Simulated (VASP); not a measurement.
# CaB4 (I4/mmm) in VASP: further runs

The runs below take CaB4 through band structure, electric field gradients, with LDA, optB88-vdW.

Everything below comes from runs of VASP 6.6.1. Logs are shortened: lines on timing, memory, paths and dates and some standing lists are left out, and cuts for length are marked.

## 1. The undisturbed crystal

Symmetry: I4/mmm, No. 139, tetragonal system. The conventional cell has a = 6.169 Å, b = 6.169 Å, c = 2.890 Å, α = 90.00°, β = 90.00°, γ = 90.00°. Around Ca (site symmetry 4/mmm) lie 8 B at 2.67 Å and 2 Ca at 2.89 Å. B (site symmetry m2m) has 5 B at 1.68 to 1.87 Å as nearest neighbours.

The cell was built by a generator and needn't be a form met in nature.

## 2. Band structure, LDA, non-collinear spin, zero start (volume scaled by 0.96)

Contents of POSCAR:

```
CaB4
4.5329
   -0.671233623067      0.671233623067      0.314439455139
    0.671233623067     -0.671233623067      0.314439455139
    0.671233623067      0.671233623067     -0.314439455139
Ca B
1 4
Direct
    0.0000000000      0.0000000000      0.0000000000
    0.5000000000      0.1365600000      0.6365600000
    0.1365600000      0.5000000000      0.6365600000
    0.5000000000      0.8634400000      0.3634400000
    0.8634400000      0.5000000000      0.3634400000
```

Contents of INCAR.step1:

```
PREC = Accurate ; ENCUT = 450
EDIFF = 1E-6 ; ISMEAR = -1
SIGMA = 0.1 ; LREAL = False
LASPH = True ; NELM = 60
ALGO = Normal ; ISIF = 2
LWAVE = False ; LCHARG = True
LNONCOLLINEAR = True ; MAGMOM = 0 0 0 0 0 0 0 0 0 0 0 0 0 0 0
LORBIT = 11
```

Contents of KPOINTS.step1:

```
regular mesh
0
Gamma
  2 2 2
```

Contents of INCAR.step2:

```
PREC = Accurate ; ENCUT = 450
EDIFF = 1E-6 ; ISMEAR = 0
SIGMA = 0.05 ; LREAL = False
LASPH = True ; NELM = 60
ALGO = Normal ; ISIF = 2
LWAVE = False ; LCHARG = False
LNONCOLLINEAR = True ; MAGMOM = 0 0 0 0 0 0 0 0 0 0 0 0 0 0 0
LORBIT = 11 ; ICHARG = 11
```

Contents of KPOINTS.step2:

```
path GXMGZPNZ1M,XP
10
line-mode
reciprocal
 0.0000000000  0.0000000000  0.0000000000  G
 0.0000000000  0.0000000000  0.5000000000  X

 0.0000000000  0.0000000000  0.5000000000  X
-0.5000000000  0.5000000000  0.5000000000  M

-0.5000000000  0.5000000000  0.5000000000  M
 0.0000000000  0.0000000000  0.0000000000  G

 0.0000000000  0.0000000000  0.0000000000  G
 0.3048613731  0.3048613731 -0.3048613731  Z

 0.3048613731  0.3048613731 -0.3048613731  Z
 0.2500000000  0.2500000000  0.2500000000  P

 0.2500000000  0.2500000000  0.2500000000  P
 0.0000000000  0.5000000000  0.0000000000  N

 0.0000000000  0.5000000000  0.0000000000  N
-0.3048613731  0.6951386269  0.3048613731  Z1

-0.3048613731  0.6951386269  0.3048613731  Z1
-0.5000000000  0.5000000000  0.5000000000  M

 0.0000000000  0.0000000000  0.5000000000  X
 0.2500000000  0.2500000000  0.2500000000  P
```

Potentials or basis: VASP PAW LDA potentials, release 64 (Ca_sv, B).

On the command line:

```console
$ cat potpaw_LDA.64/Ca_sv/POTCAR potpaw_LDA.64/B/POTCAR > POTCAR
$ cp INCAR.step1 INCAR
$ cp KPOINTS.step1 KPOINTS
$ mpirun -np 1 vasp_ncl > vasp.out
$ cp INCAR.step2 INCAR
$ cp KPOINTS.step2 KPOINTS
$ mpirun -np 1 vasp_ncl > vasp.out
```

OUTCAR:

```text
PREC = Accurate
   ENCUT = 450
   EDIFF = 1E-6
   ISMEAR = 0
   LREAL = False
   LASPH = True
   NELM = 60
   ISIF = 2
   LNONCOLLINEAR = True
   LORBIT = 11
   ICHARG = 11

 ion  position               nearest neighbor table
   1  0.000  0.000  0.000-   5 2.63   4 2.63   2 2.63   3 2.63   5 2.63   4 2.63   2 2.63   3 2.63

   2  0.500  0.137  0.637-   4 1.66   3 1.85   5 1.85   3 1.85   5 1.85   1 2.63   1 2.63
   3  0.137  0.500  0.637-   5 1.66   4 1.85   2 1.85   2 1.85   4 1.85   1 2.63   1 2.63
   4  0.500  0.863  0.363-   2 1.66   5 1.85   3 1.85   3 1.85   5 1.85   1 2.63   1 2.63
   5  0.863  0.500  0.363-   3 1.66   4 1.85   2 1.85   2 1.85   4 1.85   1 2.63   1 2.63

  LATTYP: Found a body centered tetragonal cell.
 ALAT       =     6.0852697800
 C/A-ratio  =     0.4684500960

  Lattice vectors:

 A1 = (  -3.0426348900,   3.0426348900,   1.4253226062)
 A2 = (   3.0426348900,  -3.0426348900,   1.4253226062)
 A3 = (   3.0426348900,   3.0426348900,  -1.4253226062)

Analysis of symmetry for initial positions (statically):
=====================================================================
 Subroutine PRICEL returns:
 Original cell was already a primitive cell.

 Routine SETGRP: Setting up the symmetry group for a
 body centered tetragonal supercell.

 Subroutine GETGRP returns: Found 16 space group operations
 (whereof 16 operations were pure point group operations)
 out of a pool of 16 trial point group operations.

The static configuration has the point symmetry D_4h.

Analysis of symmetry for dynamics (positions and initial velocities):
=====================================================================
 Subroutine PRICEL returns:
 Original cell was already a primitive cell.

 Routine SETGRP: Setting up the symmetry group for a
 body centered tetragonal supercell.

 Subroutine GETGRP returns: Found 16 space group operations
 (whereof 16 operations were pure point group operations)
 out of a pool of 16 trial point group operations.

The dynamic configuration has the point symmetry D_4h.

Analysis of structural, dynamic, and magnetic symmetry:
=====================================================================
 Subroutine PRICEL returns:
 Original cell was already a primitive cell.

 Routine SETGRP: Setting up the symmetry group for a
[... 145 lines left out ...]
  ext. energy  EPLUGINS =         0.00000000
  ---------------------------------------------------
  free energy    TOTEN  =       -29.07314764 eV

  energy without entropy =      -29.07049741  energy(sigma->0) =      -29.07182252

 E-fermi :   5.1827     XC(G=0): -11.1063

 val. band max:        5.1798403374   @ k =  -0.1111   0.1111   0.5000
 cond. band min:       5.1841980539   @ k =  -0.0556   0.0556   0.5000
 fundamental gap:      0.0043577165
 Fermi energy:         5.1826643207

 k-point     1 :       0.0000    0.0000    0.0000
  band No.  band energies     occupation
      1     -33.8949      1.00000
      2     -33.8949      1.00000
      3     -15.3316      1.00000
      4     -15.3316      1.00000
      5     -15.3316      1.00000
      6     -15.3316      1.00000
[... 781 lines left out ...]
     29       9.2675      0.00000
     30       9.2684      0.00000

 [... further k-points ...]

------------------------ aborting loop because EDIFF is reached ----------------------------------------

  FORCE on cell =-STRESS in cart. coord.  units (eV):
  Direction    XX          YY          ZZ          XY          YZ          ZX
  --------------------------------------------------------------------------------------
  -------------------------------------------------------------------------------------
  Total       -1.0565212     -1.0565212      0.9622503      0.0000000     -0.0000000     -0.0000000
  in kB      -32.0712560    -32.0712560     29.2096116      0.0000000     -0.0000000     -0.0000000
  external PRESSURE =     -11.6443001 kB  Pullay stress =       0.0000000 kB

 VOLUME and BASIS-vectors are now :
 -----------------------------------------------------------------------------
  energy-cutoff  :      450.00
  volume of cell :       52.78
      direct lattice vectors                 reciprocal lattice vectors
    -3.042634890  3.042634890  1.425322606     0.000000000  0.164331252  0.350797776
     3.042634890 -3.042634890  1.425322606     0.164331252  0.000000000  0.350797776
     3.042634890  3.042634890 -1.425322606     0.164331252  0.164331252  0.000000000

 POSITION                                       TOTAL-FORCE (eV/Angst)
 -----------------------------------------------------------------------------------
      0.00000      0.00000      0.00000         0.000000     -0.000000     -0.000000
      0.83100      3.04263      0.00000        -0.624829     -0.000000      0.000000
      3.04263      0.83100      0.00000         0.000000     -0.624829      0.000000
      2.21163      0.00000      1.42532         0.624829     -0.000000     -0.000000
      0.00000      2.21163      1.42532        -0.000000      0.624829     -0.000000
 -----------------------------------------------------------------------------------
    total drift:                               -0.000000      0.000000     -0.000000

  FREE ENERGIE OF THE ION-ELECTRON SYSTEM (eV)
  ---------------------------------------------------
  free  energy   TOTEN  =       -29.0731476431 eV

  energy  without entropy=      -29.0704974053  energy(sigma->0) =      -29.07182252

 total charge

# of ion       s       p       d       tot
------------------------------------------
    1        2.053   5.863   0.417   8.333
    2        0.697   1.191   0.000   1.888
    3        0.697   1.191   0.000   1.888
    4        0.697   1.191   0.000   1.888
    5        0.697   1.191   0.000   1.888
--------------------------------------------------
tot          4.840  10.626   0.417  15.884

 magnetization (x)

# of ion       s       p       d       tot
------------------------------------------
    1        0.000  -0.000   0.000   0.000
    2       -0.000   0.000   0.000  -0.000
    3       -0.000   0.000   0.000   0.000
    4       -0.000   0.000   0.000  -0.000
    5       -0.000   0.000   0.000   0.000
--------------------------------------------------
tot          0.000   0.000   0.000   0.000

 magnetization (y)

# of ion       s       p       d       tot
------------------------------------------
    1       -0.000   0.000  -0.000  -0.000
    2        0.000   0.000   0.000   0.000
    3       -0.000  -0.000   0.000  -0.000
    4        0.000   0.000   0.000   0.000
    5        0.000  -0.000   0.000  -0.000
--------------------------------------------------
tot         -0.000  -0.000  -0.000  -0.000

 magnetization (z)

# of ion       s       p       d       tot
------------------------------------------
    1        0.000   0.000   0.000   0.000
    2       -0.000  -0.000   0.000  -0.000
    3        0.000   0.000   0.000   0.000
    4       -0.000  -0.000   0.000  -0.000
    5        0.000   0.000   0.000   0.000
--------------------------------------------------
tot         -0.000   0.000   0.000   0.000
```

OUTCAR.step1:

```text
PREC = Accurate
   ENCUT = 450
   EDIFF = 1E-6
   ISMEAR = -1
   LREAL = False
   LASPH = True
   NELM = 60
[... 402 lines left out ...]
    2        0.000   0.000   0.000   0.000
    3        0.000   0.000   0.000   0.000
    4        0.000   0.000   0.000   0.000
    5       -0.000   0.000   0.000   0.000
--------------------------------------------------
tot          0.000   0.000   0.000   0.000

 magnetization (z)

# of ion       s       p       d       tot
------------------------------------------
    1        0.000  -0.000  -0.000  -0.000
    2        0.000  -0.000   0.000  -0.000
    3        0.000  -0.000   0.000  -0.000
    4        0.000  -0.000   0.000  -0.000
    5        0.000  -0.000   0.000  -0.000
--------------------------------------------------
tot          0.000  -0.000  -0.000  -0.000
```

OSZICAR.step1:

```text
N       E                     dE             d eps       ncg     rms          rms(c)
DAV:   1     0.138908112283E+03    0.13891E+03   -0.99536E+03   240   0.127E+03
DAV:   2    -0.210476472807E+02   -0.15996E+03   -0.15615E+03   290   0.329E+02
DAV:   3    -0.298811889197E+02   -0.88335E+01   -0.86115E+01   408   0.694E+01
DAV:   4    -0.301869880468E+02   -0.30580E+00   -0.30077E+00   336   0.103E+01
DAV:   5    -0.301954793591E+02   -0.84913E-02   -0.84827E-02   360   0.156E+00    0.595E+00
DAV:   6    -0.293114156390E+02    0.88406E+00   -0.22048E+00   312   0.748E+00    0.281E+00
DAV:   7    -0.291784299757E+02    0.13299E+00   -0.38971E-01   298   0.409E+00    0.158E+00
DAV:   8    -0.291464847314E+02    0.31945E-01   -0.60089E-02   312   0.179E+00    0.422E-01
DAV:   9    -0.291458751619E+02    0.60957E-03   -0.94028E-03   370   0.627E-01    0.927E-02
DAV:  10    -0.291458533368E+02    0.21825E-04   -0.17791E-04   328   0.107E-01    0.660E-02
DAV:  11    -0.291458591769E+02   -0.58401E-05   -0.90974E-05   290   0.943E-02    0.740E-03
DAV:  12    -0.291458589110E+02    0.26586E-06   -0.53469E-06   352   0.177E-02
   1 F= -.29145859E+02 E0= -.29104515E+02  d E =-.826885E-01  mag=    -0.0000     0.0000     0.0000
```

Run time: 86 s. Hardware: 1 thread of Intel Xeon 6975P-C (Granite Rapids), shared host; peak memory 0.34 GiB.

The run converged, but some of its settings lie outside the range that counts as converged, so its numbers aren't taken as properties of the crystal.

Results:

```
Band gap along the path : none (metal or under the smearing width)
Net moment              : 0.00 μB per cell
```

Caveat: the k mesh is coarse (spacing up to 1.22 Å⁻¹), so the values aren't converged; the log is that of the step along the path at fixed density, whose energy, stress, charges and moments have no meaning.

## 3. Electric field gradients, optB88-vdW (atoms moved at random, drawn with an rms of 0.15 Å)

Contents of INCAR:

```
  PREC = Accurate
  ENCUT = 520
  EDIFF = 1E-8
  ISMEAR = -5
  SIGMA = 0.05
  LREAL = F
  LASPH = T
  NELM = 80
  ALGO = Normal
  ISIF = 2
  LWAVE = F
  LCHARG = F
  GGA = BO
  LUSE_VDW = T
  AGGAC = 0.0
  PARAM1 = 0.1833333333
  PARAM2 = 0.22
  LEFG = T
```

Contents of KPOINTS:

```
regular mesh
0
Gamma
  10 10 10
```

Contents of POSCAR:

```
CaB4
1.0
   -3.0843200000      3.0843200000      1.4448500000
    3.0843200000     -3.0843200000      1.4448500000
    3.0843200000      3.0843200000     -1.4448500000
Ca B
1 4
Direct
    0.0069010000      0.0170690000      0.0052270000
    0.5346410000      0.1639550000      0.6274620000
    0.1084100000      0.4692400000      0.6230640000
    0.4459710000      0.8047040000      0.3830250000
    0.8820770000      0.5000120000      0.3554340000
```

Potentials or basis: VASP PAW PBE potentials, release 64 (Ca_sv, B).

On the command line:

```console
$ cat potpaw_PBE.64/Ca_sv/POTCAR potpaw_PBE.64/B/POTCAR > POTCAR
$ mpirun -np 1 vasp_std > vasp.out
```

OUTCAR:

```text
PREC = Accurate
   ENCUT = 520
   EDIFF = 1E-8
   ISMEAR = -5
   LREAL = F
   LASPH = T
   NELM = 80
   ISIF = 2
   GGA = BO

 ion  position               nearest neighbor table
   1  0.007  0.017  0.005-   4 2.56   3 2.64
   2  0.535  0.164  0.627-   4 1.62   3 1.73   5 1.82   5 1.92   3 1.99
   3  0.108  0.469  0.623-   5 1.62   4 1.68   2 1.73   4 1.89   2 1.99   1 2.64
   4  0.446  0.805  0.383-   2 1.62   5 1.66   3 1.68   3 1.89   5 2.02   1 2.56
   5  0.882  0.500  0.355-   3 1.62   4 1.66   2 1.82   2 1.92   4 2.02

  LATTYP: Found a body centered tetragonal cell.
 ALAT       =     6.1686400000
 C/A-ratio  =     0.4684500960

  Lattice vectors:

 A1 = (  -3.0843200000,   3.0843200000,   1.4448500000)
 A2 = (   3.0843200000,  -3.0843200000,   1.4448500000)
 A3 = (   3.0843200000,   3.0843200000,  -1.4448500000)

Analysis of symmetry for initial positions (statically):
=====================================================================
 Subroutine PRICEL returns:
 Original cell was already a primitive cell.

 Routine SETGRP: Setting up the symmetry group for a
 body centered tetragonal supercell.

 Subroutine GETGRP returns: Found  1 space group operations
 (whereof  1 operations were pure point group operations)
 out of a pool of 16 trial point group operations.

The static configuration has the point symmetry C_1 .

Analysis of symmetry for dynamics (positions and initial velocities):
=====================================================================
 Subroutine PRICEL returns:
 Original cell was already a primitive cell.
[... 614 lines left out ...]
  -------------------------------------------------------------------------------------
  Total        2.2758950      1.7503869      3.0781857     -0.6095696     -0.2988678      0.1375628
  in kB       66.3225455     51.0085543     89.7023412    -17.7636537     -8.7093983      4.0087586
  external PRESSURE =      69.0111470 kB  Pullay stress =       0.0000000 kB

 VOLUME and BASIS-vectors are now :
 -----------------------------------------------------------------------------
  energy-cutoff  :      520.00
  volume of cell :       54.98
      direct lattice vectors                 reciprocal lattice vectors
    -3.084320000  3.084320000  1.444850000     0.000000000  0.162110287  0.346056684
     3.084320000 -3.084320000  1.444850000     0.162110287  0.000000000  0.346056684
     3.084320000  3.084320000 -1.444850000     0.162110287  0.162110287  0.000000000

 POSITION                                       TOTAL-FORCE (eV/Angst)
 -----------------------------------------------------------------------------------
      0.04748     -0.01524      0.02708        -0.447582      0.123558     -0.442027
      0.79198      3.07861      0.10278         1.457172     -0.237787      0.285401
      3.03464      0.80881     -0.06562         0.111305      1.263296     -0.588152
      2.28782      0.07492      1.25362        -1.645720      0.265796      1.305586
     -0.08214      2.27468      1.48336         0.524825     -1.414864     -0.560808
 -----------------------------------------------------------------------------------
    total drift:                                0.000006     -0.000079      0.000032

  FREE ENERGIE OF THE ION-ELECTRON SYSTEM (eV)
  ---------------------------------------------------
  free  energy   TOTEN  =       -19.8993010362 eV

  energy  without entropy=      -19.8993010362  energy(sigma->0) =      -19.89930104

Total vdW correction in eV:      2.5608843

 Electric field gradients (V/A^2)
---------------------------------------------------------------------
 ion       V_xx      V_yy      V_zz      V_xy      V_xz      V_yz
---------------------------------------------------------------------
   1      -0.823     1.001    -0.178    -0.483    -9.859     3.187
   2     -17.166    10.986     6.181     1.857    -0.111    -3.937
   3      11.050   -14.958     3.908    -0.835    12.502    -0.141
   4     -13.365     8.654     4.711     0.508     1.033    -3.378
   5      11.438   -17.145     5.707     2.524    11.710    -1.230
---------------------------------------------------------------------

 Electric field gradients after diagonalization (V/A^2)
 (convention: |V_zz| > |V_xx| > |V_yy|)
----------------------------------------------------------------------
 ion       V_xx      V_yy      V_zz     asymmetry (V_yy - V_xx)/ V_zz
----------------------------------------------------------------------
   1      10.133     0.541   -10.674       0.899
   2      13.288     4.001   -17.289       0.537
   3     -14.990    -5.507    20.497       0.463
   4      10.594     2.852   -13.447       0.576
   5     -17.635    -3.033    20.668       0.706
----------------------------------------------------------------------

           NMR quadrupolar parameters

 Cq : quadrupolar parameter    Cq=e*Q*V_zz/h
 eta: asymmetry parameters     (V_yy - V_xx)/ V_zz
 Q  : nuclear electric quadrupole moment in mb (millibarn)
----------------------------------------------------------------------
 ion       Cq(MHz)       eta       Q (mb)
----------------------------------------------------------------------
   1      -0.026       0.899       1.000
   2      -0.042       0.537       1.000
   3       0.050       0.463       1.000
   4      -0.033       0.576       1.000
   5       0.050       0.706       1.000
----------------------------------------------------------------------
```

stdout:

```text
POSCAR found type information on POSCAR CaB
 POSCAR found :  2 types and       5 ions
 scaLAPACK will be used
 -----------------------------------------------------------------------------
|                                                                             |
[... 92 lines left out ...]
|     occupations, so forces and stress will be inaccurate. We suggest        |
|     using a different smearing scheme ISMEAR = 1 or 2 for metals in         |
|     relaxations.                                                            |
|                                                                             |
 -----------------------------------------------------------------------------
```

Wall time 5.1 min (1 thread of Intel Xeon 6975P-C (Granite Rapids), shared host); peak memory 0.82 GiB.

What came out:

| Quantity | Value |
| --- | --- |
| Free energy | -19.8993 eV |
| Pressure | 6.9 GPa |
| Largest force | 2.117 eV/Å |
| Band gap on the k mesh | none (metal or under the smearing width) |

Forces on the atoms (eV/Å):
```
Ca  -0.448  0.124 -0.442
B    1.457 -0.238  0.285
B    0.111  1.263 -0.588
B   -1.646  0.266  1.306
B    0.525 -1.415 -0.561
```

Stress tensor (GPa, compression positive):
```
 6.63 -1.78  0.40
-1.78  5.10 -0.87
 0.40 -0.87  8.97
```

Levels at points of the mesh, in eV from the Fermi level:
```csv
k point,band 9,band 10,band 11,band 12,band 13,band 14
"(0.00, 0.00, 0.00)",-4.30,-2.95,-1.18,1.98,2.49,3.41
"(0.50, 0.00, 0.00)",-3.41,-2.88,-1.57,0.39,3.04,3.22
"(0.50, 0.00, 0.50)",-3.60,-2.72,-1.37,0.27,2.74,3.36
"(0.00, 0.50, 0.50)",-3.32,-2.98,-1.62,0.46,2.82,3.52
"(0.00, 0.50, 0.00)",-3.32,-2.98,-1.55,0.48,2.88,3.18
"(0.50, 0.50, 0.00)",-3.17,-0.92,0.05,0.60,1.82,3.93
"(0.00, 0.00, 0.50)",-3.35,-0.95,0.25,0.67,1.74,3.85
"(0.50, 0.50, 0.50)",-2.90,-1.59,0.58,0.88,3.58,4.45
```

Electric field gradients, principal values (V/Å²):
```csv
atom,Vxx,Vyy,Vzz
1 Ca,0.541,10.133,-10.674
2 B,4.001,13.288,-17.289
3 B,-5.507,-14.990,20.497
4 B,2.852,10.594,-13.447
5 B,-3.033,-17.635,20.668
```

Caveat: the PAW data sets were made with another functional, which shifts forces and pressure a little; tetrahedron occupations give inexact forces and stress in metals.
